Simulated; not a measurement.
**Rb2Hg: stable or not**

It was reached by relaxing an invented guess, and it needn't be the stable form of this composition.

Level of theory: DFT PBE, scalar-relativistic, plane waves, PAW. The final run on the 3-atom cell used 420 eV, a Γ-centred 8×8×10 mesh, 0.10 eV smearing and no spin polarisation.

```
CELL_PARAMETERS angstrom
6.39899 0.00000 0.00000
0.00000 6.39899 0.00000
0.00000 0.00000 4.43245
ATOMIC_POSITIONS crystal
Rb 0.00000 0.50000 0.50000
Rb 0.50000 0.00000 0.50000
Hg 0.00000 0.00000 0.00000
```

The zero of energy is the elements' standard structures at the same level; no fitted shifts are applied. The references include crystalline Hg.

Task: These tests were run: energy against the elements; random kick, then relaxation without symmetry; phonons on a 1×1×2 q mesh; elastic tensor. What do they show?

Result:

```tsv
test	result
energy against the elements	−0.13 eV/atom
random kick, then relaxation without symmetry	returns
phonons on a 1×1×2 q mesh	no imaginary mode on the mesh
elastic tensor	least eigenvalue 2 GPa
```

It fails none of these tests outright. Other phases of the system weren't compared here, so this isn't yet thermodynamic stability. Undecided within the accuracy: elastic tensor.

These runs have no spin–orbit coupling, which can matter for Hg. The kick test ran on a coarse mesh. The run for the phonons used an 8×8×10 k mesh and Fermi–Dirac smearing of 0.15 eV. The run for the elastic tensor used an 8×8×10 k mesh and Fermi–Dirac smearing of 0.15 eV.

Wall times, where recorded: PBE single point (3 atoms), 5.6 s; PBE cell relaxation (3 atoms), 58 s; PBE elastic-constant run (3 atoms), 6.1 min; PBE phonon run, 15 min. They ran on one thread of Intel Xeon Platinum 8259CL (Skylake/Cascade Lake). The times give a sense of scale, and aren't a controlled comparison. The hosts were shared with other jobs. The program was a development build.
